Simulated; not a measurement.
TaNO at a changed volume: ¹⁴N nuclear quadrupole resonance

Cell: a COD entry, relaxed with PBE at fixed cell and then changed (volume scaled by 1.02, ions relaxed).

Space group C2/m (No. 12); a = 13.0722, b = 3.9167, c = 6.7699 Å, β = 107.41°.

| site | Wyckoff | site symmetry | x | y | z |
| --- | --- | --- | --- | --- | --- |
| Ta1 | 4i | m | 0.6031 | 0.0000 | 0.2090 |
| Ta3 | 4i | m | 0.3108 | 0.0000 | 0.1939 |
| N5 | 4i | m | 0.7590 | 0.0000 | 0.1474 |
| N7 | 4i | m | 0.4457 | 0.0000 | 0.1371 |
| O9 | 4i | m | 0.1331 | 0.0000 | 0.2106 |
| O11 | 4i | m | 0.3587 | 0.0000 | 0.4927 |

One atom of each set is listed; the run and its k-mesh use a cell of 12 atoms with edges of 6.82, 6.82, 6.77 Å.

Computed with an electronic-structure code: DFT, PBE, plane waves and PAW, scalar-relativistic, 420 eV cutoff, Γ-centred 8×8×5 k-points, Fermi–Dirac smearing 0.02 eV.

¹⁴N: I = 1, Q = 20.44 mb (year-2017 value). Static lattice, zero field.

**Question.** Predict the zero-field ¹⁴N lines of each site.

**Answer.** For I = 1 the lines are ν± = (3/4)|C_Q|(1 ± η/3) and ν₀ = |C_Q|η/2.

```tsv
site	atoms	V_zz (10²¹ V/m²)	C_Q (MHz)	η	line frequencies (MHz)
N5	2	-0.57	-0.283	0.01	0.00197, 0.211, 0.213
N7	2	-1.86	-0.922	0.71	0.326, 0.528, 0.854
```

Without spin–orbit coupling the gradients at and beside Ta can be off by some per cent, at some sites by more.

Run time: the run behind this (12 atoms in its input) needed 30 s of wall time on 4 threads of Intel Xeon 6975P-C (Granite Rapids), with a peak memory of 1.2 GiB. The command was `dft run input.yaml --threads 4 --pin off --max-ram 8192MiB --backend cpu --events-out ev --progress --plain --runs-dir out`. The host was shared, so the time is rough. The program was a development build.
